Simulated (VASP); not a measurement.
# CaO in VASP: work function with LDA

Aim: the work function of CaO with LDA.

All numbers are computed with VASP 6.6.1; they aren't measurements. Logs are shortened: lines on timing, memory, paths and dates and some standing lists are left out, and cuts for length are marked.

## 1. Starting point

The cell holds a slab with vacuum, 12 atoms: a = 3.336 Å, b = 3.336 Å, c = 25.794 Å, α = 90.00°, β = 90.00°, γ = 90.00°.

The cell was built by a generator and needn't be a form met in nature.

## 2. Work function, LDA

INCAR reads:

```
ALGO     = Normal         # electronic algorithm
DIPOL    = 0.5 0.5 0.500
EDIFF    = 1E-7           # SCF threshold, eV
ENCUT    = 520            # plane-wave cutoff, eV
GGA      = CA             # functional
IDIPOL   = 3            
ISIF     = 2              # what is computed and relaxed
ISMEAR   = 0              # smearing method
KPAR     = 4            
LASPH    = True           # aspherical terms in the spheres
LCHARG   = True           # write CHGCAR
LDIPOL   = True         
LREAL    = False          # projectors in reciprocal space
LVACPOTAV= True         
LVHAR    = True         
LWAVE    = False          # write WAVECAR
NELM     = 100            # most SCF steps
PREC     = Accurate       # precision mode
SIGMA    = 0.03           # smearing width, eV
```

KPOINTS reads:

```
k-points
0
Gamma
  8 8 1
```

POSCAR reads:

```
CaO                                     
1.0
    3.3359035100      0.0000000000      0.0000000000
    0.0000000000      3.3359035100      0.0000000000
    0.0000000000      0.0000000000     25.7942000000
  Ca              O             
     6     6
Direct
     1.0000000000000000    0.0000000000000000    0.2722208994678596
     0.5000000000000000    0.5000000000000000    0.3626694498354093
     1.0000000000000000    0.0000000000000000    0.4541761171458004
     0.5000000000000000    0.5000000000000000    0.5458238828541996
     1.0000000000000000    0.0000000000000000    0.6373305501645907
     0.5000000000000000    0.5000000000000000    0.7277791005321403
     0.5000000000000000    0.5000000000000000    0.2732824088168673
     1.0000000000000000    0.0000000000000000    0.3621591281404674
     0.5000000000000000    0.5000000000000000    0.4544046852616815
     0.0000000000000000    0.0000000000000000    0.5455953147383183
     0.5000000000000000    0.5000000000000000    0.6378408718595324
     0.0000000000000000    0.0000000000000000    0.7267175911831329
```

Potentials or basis: VASP PAW LDA potentials, release 64 (Ca_sv, O).

Started as:

```sh
> cat potpaw_LDA.64/Ca_sv/POTCAR potpaw_LDA.64/O/POTCAR > POTCAR
> mpirun -np 4 vasp_std > vasp.out
```

OUTCAR:

```text
EDIFF = 1E-7
   ENCUT = 520
   GGA = CA
   ISIF = 2
   ISMEAR = 0
   LASPH = True
   LREAL = False
   NELM = 100
   PREC = Accurate

 ion  position               nearest neighbor table
   1  0.000  0.000  0.272-   8 2.32   7 2.36   7 2.36   7 2.36   7 2.36
   2  0.500  0.500  0.363-   7 2.31   8 2.36   8 2.36   8 2.36   8 2.36   9 2.37
   3  0.000  0.000  0.454-  10 2.36   9 2.36   9 2.36   9 2.36   9 2.36   8 2.37
   4  0.500  0.500  0.546-   9 2.36  10 2.36  10 2.36  10 2.36  10 2.36  11 2.37
   5  0.000  0.000  0.637-  12 2.31  11 2.36  11 2.36  11 2.36  11 2.36  10 2.37
   6  0.500  0.500  0.728-  11 2.32  12 2.36  12 2.36  12 2.36  12 2.36
   7  0.500  0.500  0.273-   2 2.31   1 2.36   1 2.36   1 2.36   1 2.36
   8  0.000  0.000  0.362-   1 2.32   2 2.36   2 2.36   2 2.36   2 2.36   3 2.37
   9  0.500  0.500  0.454-   4 2.36   3 2.36   3 2.36   3 2.36   3 2.36   2 2.37
  10  0.000  0.000  0.546-   3 2.36   4 2.36   4 2.36   4 2.36   4 2.36   5 2.37
  11  0.500  0.500  0.638-   6 2.32   5 2.36   5 2.36   5 2.36   5 2.36   4 2.37
  12  0.000  0.000  0.727-   5 2.31   6 2.36   6 2.36   6 2.36   6 2.36

  LATTYP: Found a simple tetragonal cell.
 ALAT       =     3.3359035100
 C/A-ratio  =     7.7322979884

  Lattice vectors:

 A1 = (   3.3359035100,   0.0000000000,   0.0000000000)
 A2 = (   0.0000000000,   3.3359035100,   0.0000000000)
 A3 = (   0.0000000000,   0.0000000000,  25.7942000000)

Analysis of symmetry for initial positions (statically):
=====================================================================
 Subroutine PRICEL returns:
 Original cell was already a primitive cell.

 Routine SETGRP: Setting up the symmetry group for a
 simple tetragonal supercell.

 Subroutine GETGRP returns: Found 16 space group operations
 (whereof  8 operations were pure point group operations)
 out of a pool of 16 trial point group operations.

The static configuration has the point symmetry C_4v.
 The point group associated with its full space group is D_4h.

Analysis of symmetry for dynamics (positions and initial velocities):
=====================================================================
 Subroutine PRICEL returns:
 Original cell was already a primitive cell.

 Routine SETGRP: Setting up the symmetry group for a
 simple tetragonal supercell.

 Subroutine GETGRP returns: Found 16 space group operations
 (whereof  8 operations were pure point group operations)
 out of a pool of 16 trial point group operations.

The dynamic configuration has the point symmetry C_4v.
 The point group associated with its full space group is D_4h.

 Subroutine INISYM returns: Found 16 space group operations
[... 127 lines left out ...]
     AMIX_MAG =   1.60;   BMIX_MAG =  1.00
  volume/ion in A,a.u.               =      23.92       161.42
  Fermi-wavevector in a.u.,A,eV,Ry     =   1.136359  2.147407 17.569364  1.291312
  Thomas-Fermi vector in A             =   2.273064
   LORBIT       =      0    0 simple, 1 ext, 2 COOP (PROOUT), +10 PAW based schemes
   GGA     = CA    functional components
   LHFCALC =     F    Hartree Fock is set to
   AEXX    =    0.0000 exact exchange contribution
   IVDW    =     0    specifies the selected vdW correction
   LEPSILON=     F    determine dielectric tensor
   LRPA    =     F    only Hartree local field effects (RPA)
 non-spin polarized calculation
 Gauss-broadening in eV      SIGMA  =   0.03
  energy-cutoff  :      520.00
  volume of cell :      287.04
 maximum number of plane-waves:      7748
 NGX is ok and might be reduce to    28
   NGX = 13   NGY = 13   NGZ = 95

 dipolmoment           0.000000      0.000000     -0.000000 electrons x Angstroem

 number of electron      96.0000011 magnetization

 dipolmoment           0.000000      0.000000      0.000000 electrons x Angstroem

 Free energy of the ion-electron system (eV)
  ---------------------------------------------------
  ext. energy  EPLUGINS =         0.00000000
  ---------------------------------------------------
  free energy    TOTEN  =       -84.15210592 eV

  energy without entropy =      -84.15210592  energy(sigma->0) =      -84.15210592

 E-fermi :  -0.4055     XC(G=0):  -6.7649

 val. band max:       -0.6174093905   @ k =   0.0000   0.0000   0.0000
 cond. band min:       2.5115848514   @ k =   0.0000   0.0000   0.0000
 fundamental gap:      3.1289942419
 Fermi energy:        -0.4055073026

 k-point     1 :       0.0000    0.0000    0.0000
  band No.  band energies     occupation
      1     -37.8995      2.00000
      2     -37.8995      2.00000
      3     -37.5967      2.00000
      4     -37.5125      2.00000
      5     -37.3846      2.00000
      6     -37.3773      2.00000
[... 889 lines left out ...]
     56       5.8467      0.00000
     57       6.8294      0.00000

------------------------ aborting loop because EDIFF is reached ----------------------------------------

  FORCE on cell =-STRESS in cart. coord.  units (eV):
  Direction    XX          YY          ZZ          XY          YZ          ZX
  --------------------------------------------------------------------------------------
  -------------------------------------------------------------------------------------
  Total       -2.8032350     -2.8032350     -0.1876075      0.0000000      0.0000000     -0.0000000
  in kB      -15.6466389    -15.6466389     -1.0471571      0.0000000      0.0000000     -0.0000000
  external PRESSURE =     -10.7801450 kB  Pullay stress =       0.0000000 kB

 VOLUME and BASIS-vectors are now :
 -----------------------------------------------------------------------------
  energy-cutoff  :      520.00
  volume of cell :      287.04
      direct lattice vectors                 reciprocal lattice vectors
     3.335903510  0.000000000  0.000000000     0.299768862  0.000000000  0.000000000
     0.000000000  3.335903510  0.000000000     0.000000000  0.299768862  0.000000000
     0.000000000  0.000000000 25.794200000     0.000000000  0.000000000  0.038768405

 POSITION                                       TOTAL-FORCE (eV/Angst)
 -----------------------------------------------------------------------------------
      0.00000      0.00000      7.02172         0.000000     -0.000000      0.005471
      1.66795      1.66795      9.35477        -0.000000     -0.000000     -0.005205
      0.00000      0.00000     11.71511         0.000000      0.000000      0.002060
      1.66795      1.66795     14.07909         0.000000     -0.000000     -0.002060
      0.00000      0.00000     16.43943         0.000000     -0.000000      0.005205
      1.66795      1.66795     18.77248         0.000000      0.000000     -0.005471
      1.66795      1.66795      7.04910         0.000000      0.000000     -0.001570
      0.00000      0.00000      9.34160         0.000000      0.000000      0.001369
      1.66795      1.66795     11.72101        -0.000000     -0.000000     -0.000487
      0.00000      0.00000     14.07319         0.000000      0.000000      0.000487
      1.66795      1.66795     16.45260         0.000000     -0.000000     -0.001369
      0.00000      0.00000     18.74510         0.000000     -0.000000      0.001570
 -----------------------------------------------------------------------------------
    total drift:                                0.000000      0.000000      0.000000

  FREE ENERGIE OF THE ION-ELECTRON SYSTEM (eV)
  ---------------------------------------------------
  free  energy   TOTEN  =       -84.1521059171 eV

  energy  without entropy=      -84.1521059171  energy(sigma->0) =      -84.15210592

 vacuum level on the upper side and lower side of the slab         3.766         3.766
```

OSZICAR:

```text
N       E                     dE             d eps       ncg     rms          rms(c)
DAV:   1     0.114567355912E+04    0.11457E+04   -0.50106E+04  1814   0.161E+03
DAV:   2     0.121028002148E+02   -0.11336E+04   -0.11112E+04  2142   0.485E+02
DAV:   3    -0.893959309399E+02   -0.10150E+03   -0.10062E+03  2274   0.134E+02
[... 17 lines left out ...]
DAV:  21    -0.841520836461E+02   -0.48616E-04   -0.52370E-06  1679   0.599E-03    0.145E-03
DAV:  22    -0.841521022643E+02   -0.18618E-04   -0.24700E-06  1595   0.332E-03    0.509E-04
DAV:  23    -0.841521055411E+02   -0.32768E-05   -0.28673E-07  1340   0.141E-03    0.204E-04
DAV:  24    -0.841521058313E+02   -0.29018E-06   -0.17433E-08  1260   0.620E-04    0.147E-04
DAV:  25    -0.841521059171E+02   -0.85873E-07   -0.76975E-09  1196   0.339E-04
   1 F= -.84152106E+02 E0= -.84152106E+02  d E =-.113765E-24
```

Run time: 1.8 min. Hardware: 4 MPI ranks of Intel Xeon Platinum 8559C (Emerald Rapids), shared host; peak memory 0.39 GiB.

What came out:

```yaml
Free_energy: -84.1521 eV
Largest_force: 0.005 eV/Å
Band_gap_on_the_k_mesh: 3.13 eV, direct
Ionisation_potential_of_the_upper_face: 4.38 eV
```

Forces on the atoms (eV/Å):
```
Ca   0.000  0.000  0.005
Ca   0.000  0.000 -0.005
Ca   0.000  0.000  0.002
Ca   0.000  0.000 -0.002
Ca   0.000  0.000  0.005
Ca   0.000  0.000 -0.005
O    0.000  0.000 -0.002
O    0.000  0.000  0.001
O    0.000  0.000  0.000
O    0.000  0.000  0.000
O    0.000  0.000 -0.001
O    0.000  0.000  0.002
```

Levels at points of the mesh, in eV from the valence-band top:
```csv
k point,band 46,band 47,band 48,band 49,band 50,band 51
"(0.00, 0.00, 0.00)",-0.02,0.00,0.00,3.13,3.20,3.39
"(0.50, 0.00, 0.00)",-1.12,-0.88,-0.88,5.53,5.53,6.10
"(0.50, 0.50, 0.00)",-0.49,-0.33,-0.33,3.58,3.58,4.33
```
